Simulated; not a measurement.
The system is ZrAs.

```
Zr As
1.0
     3.10380    0.00000    0.00000
    -1.55190    2.68797    0.00000
     0.00000    0.00000    5.40108
Zr As
1 1
Cartesian
  0.0000 0.0000 0.0000
  0.0000 0.0000 2.7005
```

The cell was built by a generator and needn't be a form met in nature.

| Item | Value |
| --- | --- |
| Program | unnamed code |
| Task | relaxation of cell and atoms |
| Functional | RPBE |
| Dispersion | D3(BJ) |
| Potentials or basis | built-in PAW |
| Cutoff | 420 eV (not typed: the program's choice for these potentials) |
| k mesh | 10 × 10 × 5 |
| Occupations | fermi-dirac, width 0.05 eV |
| Spin | no spin polarisation |

At the start: volume 22.53 Å³/atom.

Q: How do energy, volume and symmetry change on relaxing?

A: It ends after 8 steps and the volume is 16.83 Å³/atom (-25.3 %); space group P6/mmm (No. 191, to 0.05 Å).

Step by step:
```tsv
step	energy change (eV)	largest force (eV/Å)	volume (Å³)
1	0.0000	0.0000	45.06
2	-0.6495	0.0000	39.35
3	-0.9308	0.0000	34.69
4	-0.9505	0.0000	33.32
5	-0.9533	0.0000	33.74
6	-0.9536	0.0000	33.66
7	-0.9536	0.0000	33.65
8	-0.9523	0.0000	33.65
```

Final structure:
```
CELL_PARAMETERS angstrom
2.75032 0.00000 0.00000
-1.37516 2.38184 0.00000
0.00000 0.00000 5.13750
ATOMIC_POSITIONS crystal
Zr 0.00000 0.00000 0.00000
As 0.00000 0.00000 0.50000
```

Caveat: the volume moved by over 15 %; the plane-wave basis is chosen anew once the cell has moved, so the energies of steps on either side of that aren't comparable; pairwise dispersion overbinds metals, which lowers pressure and volume; the PAW data sets come from PBE, with cores solved anew for the run's functional, which leaves a small shift of forces and pressure.

Run time: the RPBE+D3(BJ) cell relaxation behind this (2 atoms in its input) took 19 s of wall time on 2 threads of Intel Xeon at 2.5 GHz (Skylake/Cascade Lake), with a peak memory of 0.39 GiB. Launch command: `dft run input.yaml --threads 2 --pin off --max-ram 5632MiB --backend cpu --events-out ev --progress --plain --runs-dir out`. The host was shared with other jobs. The program was a development build.
